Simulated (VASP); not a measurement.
# SnO, energy to pull the layers apart: which settings are enough?

SnO, P4/nmm (no. 129), 4 atoms in the cell. PBE with D2; PAW potentials Sn_d, O (PBE set). VASP 6.6.1.

Wanted: separation energy at the given spacing within 0.2 meV/Å²; stress along the normal within 0.05 GPa.

The series start from Width added to each gap for the separated layers (Å): 8; ENCUT (eV): 520; k spacing (1/Å): 0.4; PREC: Accurate; LASPH: yes; EDIFF (eV): 1e-7; VDW_RADIUS (Å): 50; LVDW_EWALD: no; ALGO: Normal. Each series keeps the choices made before it, and each single choice may use up half of a tolerance. Times cover all steps of a run.

## Width added to each gap for the separated layers (Å)

| Width added to each gap for the separated layers (Å) | Separation energy at the given spacing (meV/Å²) | Stress along the normal (GPa) | Time (s) |
|---|---|---|---|
| 3 | 45.37 | 2.274 | 19 |
| 5 | 48.88 | 2.274 | 22 |
| 8 | 50.09 | 2.274 | 30 |
| 12 | 50.47 | 2.274 | 27 |
| 16 (reference) | 50.57 | 2.274 | 32 |

Chosen: 16; the next looser run is off by more than half of the tolerance, so convergence isn't shown beyond this value.

## ENCUT (eV)

| ENCUT (eV) | Separation energy at the given spacing (meV/Å²) | Stress along the normal (GPa) | Time (s) |
|---|---|---|---|
| 300 | 53.16 | -18.926 | 16 |
| 350 | 51.15 | -6.417 | 18 |
| 400 | 50.69 | -0.526 | 24 |
| 450 | 50.62 | 1.685 | 29 |
| 520 | 50.57 | 2.274 | 32 |
| 600 | 50.57 | 2.212 | 43 |
| 700 | 50.57 | 2.200 | 63 |
| 800 | 50.56 | 2.304 | 65 |
| 900 | 50.56 | 2.365 | 102 |
| 1000 | 50.56 | 2.371 | 98 |
| 1200 (reference) | 50.56 | 2.361 | 169 |

Chosen: 900, the loosest value from which every tighter one stays within half of the tolerance.

## k spacing (1/Å)

| k spacing (1/Å) | Separation energy at the given spacing (meV/Å²) | Stress along the normal (GPa) | Time (s) |
|---|---|---|---|
| 0.8 | 51.14 | 1.829 | 54 |
| 0.55 | 52.02 | 1.812 | 54 |
| 0.4 | 50.56 | 2.365 | 102 |
| 0.3 | 50.66 | 2.311 | 155 |
| 0.22 (reference) | 50.66 | 2.324 | 244 |

Chosen: 0.3.

## PREC

| PREC | Separation energy at the given spacing (meV/Å²) | Stress along the normal (GPa) | Time (s) |
|---|---|---|---|
| Low | 50.64 | 2.367 | 64 |
| Normal | 50.65 | 2.309 | 90 |
| Accurate (reference) | 50.66 | 2.311 | 155 |

Chosen: Normal.

## LASPH

| LASPH | Separation energy at the given spacing (meV/Å²) | Stress along the normal (GPa) | Time (s) |
|---|---|---|---|
| no | 50.63 | 2.311 | 85 |
| yes (reference) | 50.65 | 2.309 | 90 |

Chosen: no.

## EDIFF (eV)

| EDIFF (eV) | Separation energy at the given spacing (meV/Å²) | Stress along the normal (GPa) | Time (s) |
|---|---|---|---|
| 0.0001 | 50.66 | 2.180 | 54 |
| 1e-5 | 50.63 | 2.271 | 68 |
| 1e-6 | 50.63 | 2.306 | 71 |
| 1e-7 (reference) | 50.63 | 2.311 | 85 |

Chosen: 1e-6.

## VDW_RADIUS (Å)

| VDW_RADIUS (Å) | Separation energy at the given spacing (meV/Å²) | Stress along the normal (GPa) | Time (s) |
|---|---|---|---|
| 10 | 48.29 | 2.497 | 66 |
| 15 | 49.89 | 2.368 | 70 |
| 25 | 50.51 | 2.318 | 60 |
| 35 | 50.60 | 2.309 | 59 |
| 50 | 50.63 | 2.306 | 71 |
| 70 (reference) | 50.65 | 2.305 | 58 |

Chosen: 35.

## LVDW_EWALD

| LVDW_EWALD | Separation energy at the given spacing (meV/Å²) | Stress along the normal (GPa) | Time (s) |
|---|---|---|---|
| no | 50.60 | 2.309 | 59 |
| yes | 50.65 | 2.305 | 56 |

Chosen: no; no other choice that stays within half of the tolerance saves 30 % of the time.

## ALGO

| ALGO | Separation energy at the given spacing (meV/Å²) | Stress along the normal (GPa) | Time (s) |
|---|---|---|---|
| Normal | 50.60 | 2.309 | 59 |
| Fast | 50.60 | 2.305 | 70 |
| All | 50.60 | 2.333 | 56 |

Chosen: Normal.

## All choices together

| Input | Separation energy at the given spacing (meV/Å²) | Stress along the normal (GPa) | Time (s) |
|---|---|---|---|
| program defaults, coarse mesh (naive) | 50.95 | -1.380 | 5.7 |
| chosen settings | 50.60 | 2.309 | 59 |
| reference settings throughout | 50.67 | 2.317 | 495 |

The chosen settings stay within the tolerance of the reference run, but the reference itself isn't shown to be converged in: Width added to each gap for the separated layers (Å).

## The input

INCAR:
```
PREC = Normal
ENCUT = 900
EDIFF = 1E-6
ISMEAR = 0
SIGMA = 0.02
LREAL = F
LASPH = F
GGA_COMPAT = F
ALGO = Normal
NELM = 150
ISIF = 2
LWAVE = F
LCHARG = F
GGA = PE
IVDW = 1
KPAR = 4
VDW_RADIUS = 35.0
```

KPOINTS.step1:
```
Automatic mesh
0
Gamma
  6 6 5
  0 0 0
```

KPOINTS.step2:
```
Automatic mesh
0
Gamma
  6 6 2
  0 0 0
```

POSCAR.step1:
```
SnO
1.0
    3.8136952200      0.0000000000      0.0000000000
    0.0000000000      3.8136952200      0.0000000000
    0.0000000000      0.0000000000      4.8869133000
Sn O
2 2
Direct
    0.5000000000      0.0000000000      0.7646261400
    0.0000000000      0.5000000000      0.2353738600
    0.0000000000      0.0000000000      0.0000000000
    0.5000000000      0.5000000000      0.0000000000
```

POSCAR.step2:
```
SnO
1.0
    3.8136952200      0.0000000000      0.0000000000
    0.0000000000      3.8136952200      0.0000000000
    0.0000000000      0.0000000000     20.8869133000
Sn O
2 2
Direct
    0.5000000000      0.0000000000      0.9449295530
    0.0000000000      0.5000000000      0.0550704470
    0.0000000000      0.0000000000      0.0000000000
    0.5000000000      0.5000000000      0.0000000000
```

Commands (each step's output is kept before the next begins):
```
cat potpaw_PBE.64/Sn_d/POTCAR potpaw_PBE.64/O/POTCAR > POTCAR
cp KPOINTS.step1 KPOINTS
cp POSCAR.step1 POSCAR
mpirun -np 4 vasp_std > vasp.out
rm WAVECAR CHG
cp KPOINTS.step2 KPOINTS
cp POSCAR.step2 POSCAR
mpirun -np 4 vasp_std > vasp.out
```

The chosen input took VASP 6.6.1 59 s on 4 cores (Intel Xeon 6975P-C (Granite Rapids)), a shared host.

## An input that fails: ENCUT 150

It runs to its end, but against the unchanged starting input it is off by 38.29 meV/Å² in the separation energy at the given spacing, 336.197 GPa in the stress along the normal.

Changes against the starting input:
```
(all steps)
- ENCUT = 520
+ ENCUT = 150
```
